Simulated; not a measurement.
## Band table of RbAu (CsCl type)

```
Rb Au
1.0
     3.54014    0.00000    0.00000
     0.00000    3.54014    0.00000
     0.00000    0.00000    3.54014
Rb Au
1 1
Direct
  0.00000 0.00000 0.00000
  0.50000 0.50000 0.50000
```

The cell comes from a relaxation on PAW files under the same functional, begun from a prototype that needn't be the stable phase.

Level of theory: DFT with PBE, scalar-relativistic, in the program; a Γ-centred 9×9×9 k mesh, Fermi–Dirac smearing of 0.05 eV, no spin polarisation. LAPW: all electrons, basis error target 0.5 meV/atom.

This run: volume at 0.6 of the series' base cell.

Spin–orbit coupling is left out, which matters for the heavy atoms.

Path points, in fractions of the reciprocal vectors: Γ (0.000, 0.000, 0.000), X (0.000, 0.500, 0.000), M (0.500, 0.500, 0.000), R (0.500, 0.500, 0.500). The distance column jumps between branches of the path. Levels in eV from the Fermi level; bands 22 to 34, counted from the lowest band of the run. The gap is zero, the pressure 21.9 GPa.

```
# k(1/Å) point b22 b23 b24 b25 b26 b27 b28 b29 b30 b31 b32 b33 b34
0.000 Γ -10.81 -10.81 -10.81 -5.25 -4.67 -4.67 -3.41 -3.41 -3.41 4.92 4.92 8.54 8.54
0.111 - -10.89 -10.81 -10.81 -5.14 -4.66 -4.63 -3.40 -3.40 -3.40 4.88 4.90 8.24 8.24
0.222 - -11.11 -10.81 -10.81 -4.85 -4.63 -4.50 -3.40 -3.40 -3.39 4.78 4.80 7.63 7.63
0.333 - -11.40 -10.80 -10.80 -4.59 -4.41 -4.30 -3.39 -3.39 -3.38 4.34 4.66 6.96 6.96
0.444 - -11.71 -10.80 -10.80 -4.53 -4.08 -3.84 -3.38 -3.38 -3.36 3.54 4.50 6.35 6.35
0.555 - -12.00 -10.79 -10.79 -4.48 -3.87 -3.36 -3.36 -3.34 -3.18 2.54 4.34 5.84 5.84
0.666 - -12.22 -10.79 -10.79 -4.43 -3.69 -3.35 -3.35 -3.32 -2.44 1.48 4.20 5.45 5.45
0.776 - -12.36 -10.79 -10.79 -4.40 -3.58 -3.34 -3.34 -3.31 -1.62 0.47 4.11 5.21 5.21
0.887 X -12.41 -10.79 -10.79 -4.39 -3.54 -3.33 -3.33 -3.31 -1.01 -0.22 4.08 5.13 5.13
0.998 - -12.40 -10.83 -10.78 -4.37 -3.53 -3.39 -3.35 -3.33 -1.05 -0.08 4.17 5.11 5.22
1.109 - -12.34 -10.96 -10.75 -4.34 -3.54 -3.52 -3.41 -3.40 -1.16 0.30 4.44 5.04 5.48
1.220 - -12.26 -11.15 -10.71 -4.33 -3.72 -3.50 -3.50 -3.46 -1.30 0.85 4.85 4.88 5.90
1.331 - -12.16 -11.36 -10.67 -4.39 -3.90 -3.61 -3.60 -3.33 -1.42 1.49 4.62 5.31 6.45
1.442 - -12.05 -11.57 -10.62 -4.51 -4.05 -3.71 -3.70 -3.15 -1.49 2.17 4.29 5.69 7.11
1.553 - -11.96 -11.73 -10.58 -4.64 -4.17 -3.80 -3.79 -2.99 -1.49 2.82 3.95 5.83 7.83
1.664 - -11.90 -11.84 -10.55 -4.73 -4.24 -3.86 -3.85 -2.88 -1.46 3.36 3.69 5.72 8.54
1.775 M -11.88 -11.88 -10.54 -4.77 -4.26 -3.87 -3.87 -2.84 -1.44 3.59 3.59 5.61 8.91
1.932 - -11.88 -11.84 -10.56 -4.70 -4.21 -3.86 -3.81 -2.91 -1.48 3.27 3.67 5.80 8.29
2.089 - -11.87 -11.74 -10.61 -4.56 -4.08 -3.81 -3.65 -3.12 -1.65 2.78 3.91 5.93 7.39
2.245 - -11.82 -11.59 -10.68 -4.43 -3.94 -3.73 -3.47 -3.41 -1.99 2.65 4.21 5.76 6.74
2.402 - -11.68 -11.40 -10.73 -4.38 -3.90 -3.75 -3.64 -3.33 -2.54 3.11 4.49 5.51 6.48
2.559 - -11.45 -11.19 -10.78 -4.43 -4.10 -4.06 -3.55 -3.28 -3.11 4.02 4.70 5.50 6.66
2.716 - -11.17 -11.00 -10.80 -4.55 -4.53 -4.39 -3.47 -3.35 -3.32 4.67 4.83 6.26 7.23
2.873 - -10.92 -10.86 -10.81 -5.04 -4.64 -4.60 -3.42 -3.40 -3.38 4.87 4.89 7.65 8.03
3.030 Γ -10.81 -10.81 -10.81 -5.25 -4.67 -4.67 -3.41 -3.41 -3.41 4.92 4.92 8.54 8.54
3.222 - -10.94 -10.86 -10.86 -4.95 -4.59 -4.59 -3.42 -3.42 -3.35 4.87 4.87 7.23 8.24
3.414 - -11.20 -10.99 -10.99 -4.37 -4.37 -4.28 -3.46 -3.46 -3.21 4.79 4.79 5.60 7.45
3.606 - -11.41 -11.18 -11.18 -4.10 -4.10 -3.77 -3.49 -3.49 -2.94 4.56 4.56 4.83 6.78
3.798 - -11.53 -11.37 -11.37 -3.84 -3.84 -3.79 -3.46 -3.46 -2.46 3.79 3.79 5.10 6.97
3.990 - -11.60 -11.56 -11.56 -3.93 -3.63 -3.63 -3.34 -3.34 -1.92 2.72 2.72 5.58 7.89
4.183 - -11.71 -11.71 -11.69 -3.82 -3.46 -3.46 -3.15 -3.15 -1.31 1.69 1.69 4.54 9.18
4.375 - -11.81 -11.81 -11.79 -3.49 -3.35 -3.35 -2.92 -2.92 -0.49 0.92 0.92 2.59 10.64
4.567 R -11.84 -11.84 -11.84 -3.31 -3.31 -3.31 -2.81 -2.81 0.62 0.62 0.62 0.98 11.78
4.724 - -11.84 -11.81 -11.80 -3.42 -3.38 -3.32 -2.93 -2.85 -0.29 0.81 0.83 2.24 10.70
4.881 - -11.86 -11.70 -11.67 -3.65 -3.56 -3.33 -3.21 -2.96 -0.95 1.25 1.38 3.92 9.29
5.038 - -11.91 -11.54 -11.48 -3.88 -3.77 -3.53 -3.34 -3.08 -1.27 1.66 2.12 5.74 7.94
5.194 - -12.01 -11.35 -11.27 -3.99 -3.86 -3.83 -3.36 -3.20 -1.38 1.73 2.95 6.70 7.19
5.351 - -12.14 -11.14 -11.07 -4.07 -3.94 -3.79 -3.36 -3.30 -1.36 1.34 3.77 5.63 7.09
5.508 - -12.28 -10.96 -10.91 -4.25 -3.74 -3.64 -3.37 -3.35 -1.24 0.67 4.47 4.80 6.21
5.665 - -12.38 -10.83 -10.82 -4.35 -3.54 -3.47 -3.35 -3.34 -1.09 0.05 4.27 4.96 5.44
5.822 X -12.41 -10.79 -10.79 -4.39 -3.54 -3.33 -3.33 -3.31 -1.01 -0.22 4.08 5.13 5.13
7.077 R -11.84 -11.84 -11.84 -3.31 -3.31 -3.31 -2.81 -2.81 0.62 0.62 0.62 0.98 11.78
7.188 - -11.84 -11.84 -11.80 -3.34 -3.34 -3.34 -2.90 -2.81 -0.01 0.72 0.72 1.80 10.86
7.299 - -11.85 -11.85 -11.68 -3.42 -3.42 -3.42 -3.14 -2.82 -0.58 1.00 1.00 2.92 9.61
7.410 - -11.85 -11.85 -11.49 -3.55 -3.53 -3.53 -3.49 -2.82 -0.94 1.42 1.42 4.17 8.46
7.521 - -11.86 -11.86 -11.25 -3.89 -3.71 -3.65 -3.65 -2.83 -1.17 1.93 1.93 5.52 7.47
7.632 - -11.86 -11.86 -11.00 -4.25 -3.90 -3.74 -3.74 -2.83 -1.30 2.49 2.49 6.67 6.95
7.742 - -11.87 -11.87 -10.76 -4.53 -4.08 -3.81 -3.81 -2.84 -1.38 3.03 3.03 6.08 8.42
7.853 - -11.87 -11.87 -10.60 -4.71 -4.21 -3.86 -3.86 -2.84 -1.42 3.43 3.43 5.73 9.06
7.964 M -11.88 -11.88 -10.54 -4.77 -4.26 -3.87 -3.87 -2.84 -1.44 3.59 3.59 5.61 8.91
```

Run time: the run behind this (2 atoms in its input) took 18 s (wall time) on one thread of Arm Neoverse V2, with a peak memory of 0.33 GiB. Command: `dft run input.yaml --threads 1 --pin off --max-ram 2048MiB --backend cpu --events-out ev --progress --plain --runs-dir out`. The host was shared, so the time is rough. The program was a development build.
